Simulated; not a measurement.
# A MoS2/WS2 heterostructure: alignment and tunnelling

Wanted: offsets, T(E) and decay with thickness for MoS2/WS2. The lead is MoS2 2H layers and the layer set into it WS2 2H layers, on a common net of side 3.17 Å (+0.0 % and +0.0 % against typed lattice constants near PBE's). Layer spacings come from each crystal relaxed along the normal on that net, and the joins take the mean spacing. The first steps treat the bulk crystals alone.

Method: PBE+D3(BJ) DFT, plane waves, PAW files, in the first sound run; inputs show where later runs differ.

**1. The structure**

It takes space group P6_3/mmc (No. 194, hexagonal). Conventional cell: a = 3.170 Å, b = 3.170 Å, c = 12.350 Å, α = 90.00°, β = 90.00°, γ = 120.00°. Nearest to S lie 3 Mo at 2.40 Å. Nearest to Mo lie 6 S at 2.40 Å. Farther neighbours and most contacts between anions are not listed.

Structure file:

```cif
data_structure
_symmetry_space_group_name_H-M 'P 1'
_symmetry_Int_Tables_number 1
_cell_length_a 3.1700
_cell_length_b 3.1700
_cell_length_c 12.3500
_cell_angle_alpha 90.000
_cell_angle_beta 90.000
_cell_angle_gamma 120.000
_cell_volume 107.48
loop_
_atom_site_label
_atom_site_type_symbol
_atom_site_fract_x
_atom_site_fract_y
_atom_site_fract_z
_atom_site_occupancy
S1 S 0.33333 0.66667 0.00000 1
Mo2 Mo 0.00000 0.00000 0.12632 1
S3 S 0.33333 0.66667 0.25263 1
S4 S 0.00000 0.00000 0.50000 1
Mo5 Mo 0.33333 0.66667 0.62632 1
S6 S 0.00000 0.00000 0.75263 1
```

**2. Relaxing along the normal, crystal MoS2 2H layers**

The crystal is held to the common net and relaxed along the normal.

input.yaml reads:

```yaml
crystal:
  lattice:
    - [3.17, 0.0, 0.0]
    - [-1.585, 2.74530053, 0.0]
    - [0.0, 0.0, 12.35]
  atoms:
    - { symbol: S, position: [0.3333333333, 0.6666666667, 0.0] }
    - { symbol: Mo, position: [0.0, 0.0, 0.1263157895] }
    - { symbol: S, position: [0.3333333333, 0.6666666667, 0.2526315789] }
    - { symbol: S, position: [0.0, 0.0, 0.5] }
    - { symbol: Mo, position: [0.3333333333, 0.6666666667, 0.6263157895] }
    - { symbol: S, position: [0.0, 0.0, 0.7526315789] }
kpoints:
  mp_grid: { grid: [8, 8, 2] }
scf:
  occupations: { method: fixed }
  max_iter: 120
hamiltonian:
  xc: pbe
  dispersion: d3bj
output: {}
relax:
  f_tol: 0.01
  max_steps: 40
  cell: { fix: [a, b, angles] }
```

Run with:

```sh
$ dft run input.yaml --threads 4 --pin off --max-ram 10240MiB --backend cpu --events-out ev --progress --plain --runs-dir out
```

Numbers of over 12 decimals in the logs are rounded to 6 here.

What it wrote:

```text
Engine: dft, x86_64-unknown-linux-gnu
Pseudopotentials: kind: paw
Pseudopotential: S, paw, valence charge 6, recommended cutoff 420 eV (normal), S.paw
Pseudopotential: Mo, paw, valence charge 14, recommended cutoff 420 eV (normal), Mo.paw
Functional definition: PBE
  parameter kappa = 0.804
  parameter beta = 0.066725
  exchange = pbe_x(kappa = kappa, mu = beta*pi^2/3)
  correlation = pbe_c(beta = beta)
Crystal: 6 atoms, lattice volume = 107.477 Å³
Basis set: ecut = 420 eV, 2081 PW (Γ), exchange–correlation on 48×48×180 points (8 copies of the dense FFT grid, shifted against one another)
Bands: 32, of which v1, the nominal top of the filled ones, is band 26 counted from 1 (25 counted from 0)
Symmetry: 24 space group operations
Space group: P63/mmc (ITA 194), of the structure as read, at distance tolerance 4.8e-5 Å
k-points: 20 of 128
Non-local potential: S, projectors of the file, l = 0: 2, l = 1: 2, l = 2: 2
Non-local potential: Mo, projectors of the file, l = 0: 3, l = 1: 2, l = 2: 2, l = 3: 1
PAW form: soft (Blöchl's): semilocal exchange-correlation on the pseudo side does not see the compensation charge
PAW one-centre angular grid: S, 110 points (default); XC on 64 Gauss nodes
PAW one-centre angular grid: Mo, 590 points (default); XC on 64 Gauss nodes
Initial density: superposition of atomic densities (neutral atoms: chi_scale 0, normalization atom), corrected by the library's trained network
Initial wavefunctions: pseudopotential atomic-orbital guess
Functional: x = pbe(κ = 0.804, μ = 0.219515), c = pbe(β = 0.066725)
SCF iter   1: F=—  HF=-13528.065612 eV  |F-HF|=—  |Δ(HF+E_count)|=         —  Δρ=5.47e-3  dr2=7.29e-3  ethr=1.77e-3  ⟨swp⟩=5.0  Hψ=2331  notcnv=0  defer=61
preconditioner: auto → Resta (q_TF=auto, 2.417 Å⁻¹)  ε∞=8.7  [insulator: Δε(μ)=0.995 eV  Ē_g=7.768 eV  n_scr=26 (ndim 8)  ℏωp=21.5 eV  f_vac=0.017  ε∞_Penn≈8.7]
SCF iter   2: F=—  HF=-13528.074907 eV  |F-HF|=—  |Δ(HF+E_count)|=   9.30e-3  Δρ=3.13e-3  dr2=2.35e-3  ethr=1.40e-5  ⟨swp⟩=2.0  Hψ=1203  notcnv=0  defer=78
SCF iter   3: F=—  HF=-13528.079656 eV  |F-HF|=—  |Δ(HF+E_count)|=   4.75e-3  Δρ=3.15e-4  dr2=2.61e-4  ethr=4.53e-6  ⟨swp⟩=2.0  Hψ=971  notcnv=0  defer=78
SCF iter   4: F=—  HF=-13528.079637 eV  |F-HF|=—  |Δ(HF+E_count)|=   1.90e-5  Δρ=1.11e-4  dr2=8.60e-6  ethr=5.01e-7  ⟨swp⟩=2.0  Hψ=827  notcnv=0  defer=31
SCF iter   5: F=—  HF=-13528.079721 eV  |F-HF|=—  |Δ(HF+E_count)|=   8.45e-5  Δρ=5.06e-5  dr2=2.76e-6  ethr=1.65e-8  ⟨swp⟩=2.0  Hψ=897  notcnv=0  defer=28
SCF iter   6: F=-13528.079723 eV  HF=-13528.079723 eV  |F-HF|=1.29e-8  |Δ(HF+E_count)|=   1.91e-6  Δρ=8.43e-6  dr2=9.65e-8  ethr=1.92e-10  ⟨swp⟩=3.8  Hψ=2708  notcnv=0
SCF 1 converged in 6 iterations: F = -13528.079723 eV  dr2 = 9.65e-8
  greatest PAW one-centre occupation: 0.998 electrons in one spin orbital (limit 2), on the Mo atom at site 4 (counted from 0), in its partial waves of l = 0
relax step   1: F+E_penalty+E_count = -13528.07972329 eV  Δ(F+E_penalty+E_count) = +0.000e0 eV  max|allowed force component| = 3.589e-2 eV/Å  Δτ_max = 0.0000 Å  P = -1.515 GPa  Ω = 107.477 Å³  fix = [a, b, alpha, beta, gamma]  reactions: a -1.847, b -1.847 GPa  (6 SCF iters, dr2 threshold 1.00e-7 eV, accepted)
Crystal: 6 atoms, lattice volume = 103.858 Å³
Basis set: ecut = 420 eV, 2031 PW (Γ), exchange–correlation on 48×48×180 points (8 copies of the dense FFT grid, shifted against one another)
Initial density: handed on by an earlier stage of this run
Initial wavefunctions: those handed on with the density
iter 1 solved again at ethr=3.89e-5 eV; its pass at ethr=3.10e-3 eV (dr2=2.02e-2 eV) is discarded
SCF iter   1: F=—  HF=-13528.090754 eV  |F-HF|=—  |Δ(HF+E_count)|=         —  Δρ=4.84e-3  dr2=2.03e-2  ethr=3.89e-5  ⟨swp⟩=1.8  Hψ=3181  notcnv=0  defer=27
automatic band count: iteration 1 solves 30 bands in place of 32: the levels show a gap, and the empty bands left out lie too high to hold charge; the band table lists the bands solved (type scf.n_extra_bands for more)
preconditioner: auto → Resta (q_TF=auto, 2.431 Å⁻¹)  ε∞=9.5  [insulator: Δε(μ)=0.789 eV  Ē_g=7.505 eV  n_scr=26 (ndim 8)  ℏωp=21.9 eV  f_vac=0.005  ε∞_Penn≈9.5]
SCF iter   2: F=—  HF=-13528.087613 eV  |F-HF|=—  |Δ(HF+E_count)|=   3.14e-3  Δρ=2.45e-3  dr2=5.23e-3  ethr=3.89e-5  ⟨swp⟩=2.2  Hψ=874  notcnv=0  defer=38
SCF iter   3: F=—  HF=-13528.087069 eV  |F-HF|=—  |Δ(HF+E_count)|=   5.44e-4  Δρ=1.26e-3  dr2=1.43e-3  ethr=1.01e-5  ⟨swp⟩=2.5  Hψ=842  notcnv=0  defer=39
SCF iter   4: F=—  HF=-13528.087062 eV  |F-HF|=—  |Δ(HF+E_count)|=   6.65e-6  Δρ=2.23e-4  dr2=9.49e-5  ethr=2.74e-6  ⟨swp⟩=2.1  Hψ=861  notcnv=0  defer=33
SCF iter   5: F=—  HF=-13528.087128 eV  |F-HF|=—  |Δ(HF+E_count)|=   6.56e-5  Δρ=5.86e-5  dr2=8.47e-6  ethr=1.82e-7  ⟨swp⟩=2.0  Hψ=883  notcnv=0  defer=9
SCF iter   6: F=-13528.087134 eV  HF=-13528.087134 eV  |F-HF|=1.78e-7  |Δ(HF+E_count)|=   5.88e-6  Δρ=8.15e-6  dr2=5.80e-8  ethr=1.15e-9  ⟨swp⟩=3.9  Hψ=2555  notcnv=0
SCF 2 converged in 6 iterations: F = -13528.087134 eV  dr2 = 5.80e-8
relax step   2: F+E_penalty+E_count = -13528.08713376 eV  Δ(F+E_penalty+E_count) = -7.410e-3 eV  max|allowed force component| = 6.734e-2 eV/Å  Δτ_max = 0.0548 Å  P = -1.224 GPa  Ω = 103.858 Å³  energy of the carried Pulay correction = +4.167e-4 eV  fix = [a, b, alpha, beta, gamma]  reactions: a -1.914, b -1.914 GPa  (6 SCF iters, dr2 threshold 6.00e-7 eV, accepted)
Crystal: 6 atoms, lattice volume = 105.203 Å³
Basis set: ecut = 420 eV, 2045 PW (Γ), exchange–correlation on 48×48×180 points (8 copies of the dense FFT grid, shifted against one another)
iter 1 solved again at ethr=6.60e-6 eV; its pass at ethr=3.10e-3 eV (dr2=3.43e-3 eV) is discarded
SCF iter   1: F=—  HF=-13528.090338 eV  |F-HF|=—  |Δ(HF+E_count)|=         —  Δρ=1.99e-3  dr2=3.61e-3  ethr=6.60e-6  ⟨swp⟩=2.5  Hψ=3138  notcnv=0  defer=40
automatic band count: iteration 1 solves 30 bands in place of 32: the levels show a gap, and the empty bands left out lie too high to hold charge; the band table lists the bands solved (type scf.n_extra_bands for more)
preconditioner: auto → Resta (q_TF=auto, 2.426 Å⁻¹)  ε∞=9.4  [insulator: Δε(μ)=0.879 eV  Ē_g=7.478 eV  n_scr=26 (ndim 8)  ℏωp=21.7 eV  f_vac=0.013  ε∞_Penn≈9.4]
SCF iter   2: F=—  HF=-13528.089785 eV  |F-HF|=—  |Δ(HF+E_count)|=   5.53e-4  Δρ=9.96e-4  dr2=9.01e-4  ethr=6.60e-6  ⟨swp⟩=2.1  Hψ=873  notcnv=0  defer=39
SCF iter   3: F=—  HF=-13528.089696 eV  |F-HF|=—  |Δ(HF+E_count)|=   8.93e-5  Δρ=5.13e-4  dr2=2.43e-4  ethr=1.73e-6  ⟨swp⟩=2.5  Hψ=835  notcnv=0  defer=10
SCF iter   4: F=—  HF=-13528.089752 eV  |F-HF|=—  |Δ(HF+E_count)|=   5.66e-5  Δρ=9.28e-5  dr2=1.62e-5  ethr=4.68e-7  ⟨swp⟩=2.2  Hψ=921  notcnv=0  defer=2
SCF iter   5: F=—  HF=-13528.089763 eV  |F-HF|=—  |Δ(HF+E_count)|=   1.10e-5  Δρ=2.60e-5  dr2=1.94e-6  ethr=3.11e-8  ⟨swp⟩=2.0  Hψ=917  notcnv=0  defer=2
SCF iter   6: F=-13528.089764 eV  HF=-13528.089764 eV  |F-HF|=3.31e-8  |Δ(HF+E_count)|=   1.11e-6  Δρ=3.72e-6  dr2=1.35e-8  ethr=5.45e-10  ⟨swp⟩=3.2  Hψ=2477  notcnv=0
SCF 3 converged in 6 iterations: F = -13528.089764 eV  dr2 = 1.35e-8
relax step   3: F+E_penalty+E_count = -13528.08976433 eV  Δ(F+E_penalty+E_count) = -2.631e-3 eV  max|allowed force component| = 2.267e-2 eV/Å  Δτ_max = 0.0231 Å  P = -1.150 GPa  Ω = 105.203 Å³  energy of the carried Pulay correction = +2.602e-4 eV  fix = [a, b, alpha, beta, gamma]  reactions: a -1.759, b -1.759 GPa  (6 SCF iters, dr2 threshold 2.83e-7 eV, accepted)
[...]
relax step   4: F+E_penalty+E_count = -13528.08992715 eV  Δ(F+E_penalty+E_count) = -1.628e-4 eV  max|allowed force component| = 9.554e-4 eV/Å  Δτ_max = 0.0039 Å  P = -1.207 GPa  Ω = 104.999 Å³  energy of the carried Pulay correction = +2.838e-4 eV  fix = [a, b, alpha, beta, gamma]  reactions: a -1.809, b -1.809 GPa  (6 SCF iters, dr2 threshold 3.21e-8 eV, accepted)
Basis set: ecut = 420 eV, 2045 PW (Γ), exchange–correlation on 48×48×162 points (8 copies of the dense FFT grid, shifted against one another)
Initial wavefunctions: pseudopotential atomic-orbital guess (no wavefunctions were taken with the density)
iter 1 solved again at ethr=1.13e-7 eV; its pass at ethr=3.10e-3 eV (dr2=5.88e-5 eV) is discarded
SCF iter   1: F=—  HF=-13528.089627 eV  |F-HF|=—  |Δ(HF+E_count)|=         —  Δρ=3.92e-5  dr2=2.25e-7  ethr=1.13e-7  ⟨swp⟩=3.4  Hψ=4166  notcnv=0  defer=77
preconditioner: auto → Resta (q_TF=auto, 2.427 Å⁻¹)  ε∞=8.8  [insulator: Δε(μ)=0.863 eV  Ē_g=7.785 eV  n_scr=26 (ndim 8)  ℏωp=21.7 eV  f_vac=0.010  ε∞_Penn≈8.8]
SCF iter   2: F=—  HF=-13528.089638 eV  |F-HF|=—  |Δ(HF+E_count)|=   1.05e-5  Δρ=2.02e-5  dr2=5.60e-8  ethr=4.33e-10  ⟨swp⟩=2.3  Hψ=1084  notcnv=0  defer=58
SCF iter   3: F=—  HF=-13528.089638 eV  |F-HF|=—  |Δ(HF+E_count)|=   5.71e-8  Δρ=1.30e-6  dr2=5.05e-10  ethr=1.08e-10  ⟨swp⟩=2.3  Hψ=1118  notcnv=0  defer=58
SCF iter   4: F=-13528.089638 eV  HF=-13528.089638 eV  |F-HF|=3.82e-11  |Δ(HF+E_count)|=  3.75e-10  Δρ=2.98e-7  dr2=2.94e-11  ethr=1.00e-12  ⟨swp⟩=5.0  Hψ=2439  notcnv=0
SCF 5 converged in 4 iterations: F = -13528.089638 eV  dr2 = 2.94e-11
relax step   5: F+E_penalty+E_count = -13528.08963758 eV  Δ(F+E_penalty+E_count) = +2.896e-4 eV  max|allowed force component| = 9.893e-4 eV/Å  Δτ_max = 0.0000 Å  P = -1.206 GPa  Ω = 104.999 Å³  fix = [a, b, alpha, beta, gamma]  reactions: a -1.809, b -1.809 GPa  stress off target by 7.91e-4 GPa on what of the cell is left free  SCF on the basis re-selected at this cell (its energy is not comparable with the rows above)  (4 SCF iters)
basis re-selected at this cell: Δ(F+E_penalty+E_count) = +2.896e-4 eV, ΔP = +0.000 GPa vs the last step (what re-selecting the basis moved, of the pressure what is left beyond the Pulay correction that the steps carried, after the strain that the cell walked since its last selection, with what the two solves' SCF thresholds leave and, on support functions, any second-order correction that the steps lacked; it is no measure of the basis error at this ecutwfc). The dense FFT grid was sized anew with the basis: this SCF ran on 24×24×81 points, the steps before it on 24×24×90, so part of this shift can come from that change (see relax.cell in the input reference). [rest of the remark cut]
SCF converged after 4 iterations
Free energy (F): -13528.089638 eV
Harris-Foulkes:  -13528.089638 eV  (|F-HF|=3.82e-11)
Internal energy: -13528.089638 eV  (E = F + TS)
E sigma→0 (E₀):  -13528.089638 eV
Fermi energy:    11.340521 eV
--- Per-component energies (eV) ---
  E_band       = -295.488274
  E_kinetic    = 1313.034195
  E_local      = -3765.803702  (includes V_loc(G=0)·N_el)
  E_nonlocal   = 398.473224
  E_hartree    = 1438.141120
  E_xc         = -757.512781
  E_vxc        = -810.726256  (∫ρ·V_xc dr)
  E_paw        = -8803.111797  (= ΣΔE_a)
  E_vpaw       = -306.748096  (= ΣTr[D̂ρ^β])
  E_aug_tail   = 0.000083  (compensation charges beyond the density's cutoff)
  E_ewald      = -3348.713943
  E_disp       = -2.596036  (pairwise vdW)
  E_smearing   = -0.000000  (= −TS)
  E_closure    = -0.000000  (closes the sum)
  Σ components = -13528.089638   (vs F -13528.089638, Δ=0.00e0)
--- Forces (eV/Å), atoms counted from 1 ---
  atom   1  S     -0.00000000     0.00000000    -0.00098932
  atom   2  Mo     0.00000000     0.00000000     0.00000000
  atom   3  S      0.00000000     0.00000000     0.00098932
  atom   4  S     -0.00000000    -0.00000000    -0.00098932
  atom   5  Mo     0.00000000    -0.00000000     0.00000000
  atom   6  S      0.00000000    -0.00000000     0.00098932
  max |Σ_I F_I| component: 1.04e-17 eV/Å
--- Stress (GPa, compression-positive) ---
       -1.808916       0.000000       0.000000
        0.000000      -1.808916       0.000000
       -0.000000       0.000000      -0.000791
  P = ⅓ Tr σ = -1.2062 GPa (-12.062 kbar)
--- Relaxed structure (4 steps of the walk, 4 accepted, 1 SCFs on fresh bases) ---
  F+E_penalty+E_count = -13528.08963758 eV   max|allowed force component| = 9.893e-4 eV/Å   (the final SCF, on the basis selected at the relaxed cell)
  cell:  # Å, volume = 104.9990 Å³
    - [3.170000, 0, 0.0]
    - [-1.585000, 2.745301, 0.0]
    - [0.0, 0.0, 12.065236]
  atoms:
    - { symbol: S, position: [0.333333, 0.666667, -0.00288637] }
    - { symbol: Mo, position: [9.251858539619995e-18, -5.088522196306348e-17, 0.126316] }
    - { symbol: S, position: [0.333333, 0.666667, 0.255518] }
    - { symbol: S, position: [9.25185853962006e-18, -5.088522196306334e-17, 0.497114] }
    - { symbol: Mo, position: [0.333333, 0.666667, 0.626316] }
    - { symbol: S, position: [9.25185853962006e-18, -5.088522196306334e-17, 0.755518] }
```

It took 3.9 s on 4 threads of Intel Xeon Platinum 8488C (Sapphire Rapids), shared host; peak memory 0.52 GiB; 13 s of CPU time.

Step by step:

```tsv
step	energy less that of the first step (eV)	largest force component (eV/Å)	pressure (GPa)	volume (Å³)
1	0.0000	0.0359	-1.52	107.48
2	-0.0074	0.0673	-1.22	103.86
3	-0.0100	0.0227	-1.15	105.20
4	-0.0102	0.0010	-1.21	105.00
5*	-0.0099	0.0010	-1.21	105.00
```

Relaxation steps marked * repeat the geometry before them on a plane-wave basis chosen anew for their cell, so energy and pressure can jump there.

Forces are held to the 24 operations that the run works with; a distortion that breaks them can't arise in this run.

```tsv
conventional cell, symmetrised	before	after	change
a (Å)	3.170	3.170	+0.0 %
b (Å)	3.170	3.170	+0.0 %
c (Å)	12.350	12.065	-2.3 %
volume (Å³/atom)	17.91	17.50	-2.3 %
```

The atoms that moved most (Å, as changes of fractional coordinates times the final cell):

```tsv
atom	dx	dy	dz	length
S1	0.000	0.000	-0.035	0.035
S4	0.000	0.000	-0.035	0.035
S3	0.000	0.000	0.035	0.035
S6	0.000	0.000	0.035	0.035
```

The relaxed structure:

```xyz
6
Lattice="3.1700 0.0000 0.0000 -1.5850 2.7453 0.0000 0.0000 0.0000 12.0652" Properties=species:S:1:pos:R:3 pbc="T T T"
S     0.0000    1.8302   -0.0348
Mo    0.0000    0.0000    1.5240
S     0.0000    1.8302    3.0829
S     0.0000    0.0000    5.9978
Mo    0.0000    1.8302    7.5566
S     0.0000    0.0000    9.1155
```

This step gave:

- free energy: -13528.0896 eV
- Fermi energy: 11.34 eV
- pressure: -1.206 GPa

The relaxation ends with a largest force component of 9.9e-4 eV/Å.

**3. Band edges, crystal MoS2 2H layers**

This step: PBE DFT, plane waves, PAW files.

The band edges of this cell are searched, off the mesh as well.

input.yaml reads:

```yaml
crystal:
  lattice:
    - [3.17, 0.0, 0.0]
    - [-1.585, 2.74530053, 0.0]
    - [0.0, 0.0, 12.065236445]
  atoms:
    - { symbol: S, position: [0.3333333333, 0.6666666667, -0.0028863716] }
    - { symbol: Mo, position: [0.0, 0.0, 0.1263157895] }
    - { symbol: S, position: [0.3333333333, 0.6666666667, 0.2555179506] }
    - { symbol: S, position: [0.0, 0.0, 0.4971136284] }
    - { symbol: Mo, position: [0.3333333333, 0.6666666667, 0.6263157895] }
    - { symbol: S, position: [0.0, 0.0, 0.7555179506] }
kpoints:
  mp_grid: { grid: [12, 12, 2] }
  band_path: { path: [VBM, CBM], npoints: 24 }
scf:
  occupations: { method: fixed }
  max_iter: 120
hamiltonian:
  xc: pbe
output:
  eigenvalues: true
checkpoint:
  write: MoS2.run
  compress: false
  write_wavefunctions: false
```

What it wrote:

```text
[...]
Crystal: 6 atoms, lattice volume = 104.999 Å³
Basis set: ecut = 420 eV, 2045 PW (Γ)
Bands: 32, of which v1, the nominal top of the filled ones, is band 26 counted from 1 (25 counted from 0)
Symmetry: 24 space group operations
[...]
k-points: 38 of 288
[...]
SCF iter   1: F=—  HF=-13525.480635 eV  |F-HF|=—  |Δ(HF+E_count)|=         —  Δρ=5.58e-3  dr2=8.92e-3  ethr=1.77e-3  ⟨swp⟩=5.0  Hψ=4416  notcnv=0  defer=119
[...]
SCF iter   6: F=-13525.493977 eV  HF=-13525.493977 eV  |F-HF|=4.64e-8  |Δ(HF+E_count)|=   1.32e-6  Δρ=8.90e-6  dr2=7.95e-8  ethr=1.92e-10  ⟨swp⟩=7.7  Hψ=5113  notcnv=0
SCF 1 converged in 6 iterations: F = -13525.493977 eV  dr2 = 7.95e-8
[...]
NSCF: frozen V_eff on 28 k-points
[...]
SCF converged after 6 iterations
Free energy (F): -13525.493977 eV
[...]
Internal energy: -13525.493977 eV  (E = F + TS)
E sigma→0 (E₀):  -13525.493977 eV
Fermi energy:    11.340587 eV
[...]
--- Band table (eV; the first three rows and the last of 38) ---
  k-point 0: bands = [... 22 lower, 9.0821, 10.0997, 10.2522, 11.3406, 13.3239, 13.3239, 13.3582, 13.3582, ... 2 higher]
  k-point 1: bands = [... 22 lower, 9.0509, 9.0509, 11.0854, 11.0854, 13.3277, 13.3277, 13.3277, 13.3277, ... 2 higher]
  k-point 2: bands = [... 22 lower, 9.1679, 10.1101, 10.3415, 11.1027, 13.2164, 13.2608, 13.3479, 13.3494, ... 2 higher]
  k-point 37: bands = [... 22 lower, 8.3772, 8.3772, 10.5254, 10.5254, 12.2648, 12.2648, 13.5459, 13.5459, ... 2 higher]
```

Run time: 3.6 s. Hardware: 4 threads; peak memory 0.5 GiB.

This step gave:

```
free energy         : -13525.4940 eV
gap on the k-mesh   : 0.7700 eV
gap on path         : 0.7568 eV, by band count; negative where bands overlap
edge places on path : 0, 0.7020 1/A along the path
```

Electronic bands along the path, in eV, zero at the Fermi level (highest filled level under fixed occupations); v1 is the highest filled band, c1 the lowest empty one:

```tsv
point	v4	v3	v2	v1	c1	c2	c3	c4
VBM	-2.26	-1.24	-1.09	0.00	1.98	1.98	2.02	2.02
halfway	-2.01	-1.25	-1.06	-0.74	1.45	1.67	1.81	1.93
CBM	-1.89	-1.80	-1.62	-1.57	0.76	1.58	1.63	1.72
```

The searched edges give 0.757 eV, against 0.770 eV on the mesh.

[end of part 1 of 4]

[Logs are printed without paths, hosts, clocks, repeated set-up lines and the standing remarks that a program may print on its own settings, such as how far it seeks lower states.]

[Hosts, paths, dates, database ids (printed as entryN), source tags and the programs' standing remarks are cut or masked in the printed files.]
